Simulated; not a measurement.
Elements on the sites of an ideal hcp lattice, at a guessed lattice constant:

```xyz
20
Lattice="4.2334 -2.4442 -4.5157 4.2334 -2.4442 4.5157 -1.4111 -7.3325 0.0000" Properties=species:S:1:pos:R:3 pbc="T T T"
Al    1.4112   -5.7031    1.1289
Al    5.6446   -8.1473    1.1289
Al    4.2335   -5.7031    1.1289
Al    2.8223   -3.2589    1.1289
Al    2.8223   -8.1473   -3.3868
Al    2.8223   -8.1473    1.1289
Al    2.8223   -6.5178    3.3868
Al    1.4111   -4.0736   -1.1289
Al    4.2334   -4.0736    3.3868
Al    7.0557   -4.0736   -1.1289
Al    4.2334   -8.9620   -1.1289
Al    2.8223   -1.6294   -1.1289
Si    1.4112   -0.8147    1.1289
Si    7.0558   -5.7031    1.1289
Si    5.6446   -3.2589    1.1289
Si    5.6446   -6.5178   -1.1289
Si    2.8223   -6.5178   -1.1289
Cu    4.2335   -5.7031   -3.3868
Cu    4.2334   -4.0736   -1.1289
Cu    0.0000   -6.5178   -1.1289
```

Cell and atoms were relaxed without symmetry on coarser meshes and computed once more. All numbers below come from DFT PBEsol, scalar-relativistic, plane waves, PAW.

Plane waves to 420 eV, a k mesh through Γ of 5×5×5 on the computed 20-atom cell and Gaussian smearing (0.10 eV); no spin polarisation.

The relaxation ran on 2×2×2 (shifted) and then 3×4×3 k points with a smearing of 0.1 eV, from sites shaken by 0.02 Å.

Question: What does the relaxation give?

Answer: A volume of 14.80 Å³/atom and no gap on the mesh. It lies 0.08 eV/atom above the elements' standard states (static lattices, no corrections for gases). The atoms leave their sites by 0.37 Å (root mean square) and 0.51 Å at most, and the cell stretches by up to 20.2 % at fixed volume, so the lattice hasn't survived.

```
CELL_PARAMETERS angstrom
4.77569 -2.78573 -5.53714
3.48968 -2.04865 3.94231
-1.21715 -7.04335 -0.43473
ATOMIC_POSITIONS crystal
Al 0.09906 0.34422 0.61076
Al 0.61086 0.85788 0.59294
Al 0.42311 0.65894 0.37324
Al 0.19534 0.45121 0.20392
Al 0.79504 0.05109 0.79981
Al 0.30563 0.55161 0.79289
Al 0.09454 0.84745 0.59493
Al 0.40235 0.15031 0.40248
Al 0.19246 0.95659 0.19221
Al 0.99197 0.75414 0.00400
Al 0.79280 0.54502 0.81882
Al 0.49764 0.24142 0.99611
Si 0.00289 0.26385 0.01557
Si 0.72092 0.97450 0.20258
Si 0.48905 0.75697 0.98388
Si 0.88904 0.62906 0.40038
Si 0.59980 0.34252 0.58913
Cu 0.90629 0.16611 0.41058
Cu 0.70073 0.41694 0.20554
Cu 0.29300 0.04334 0.79206
```

The final mesh leaves forces up to 0.12 eV/Å and stresses up to 1.8 GPa: the relaxation ran on a coarser mesh, so the cell's shape, its bonds and its energy belong partly to that mesh.

Cost: 2 runs of about 3.6 core-minutes in all (earlier runs that led there not counted), on Intel Xeon 6975P-C (Granite Rapids) (shared hosts).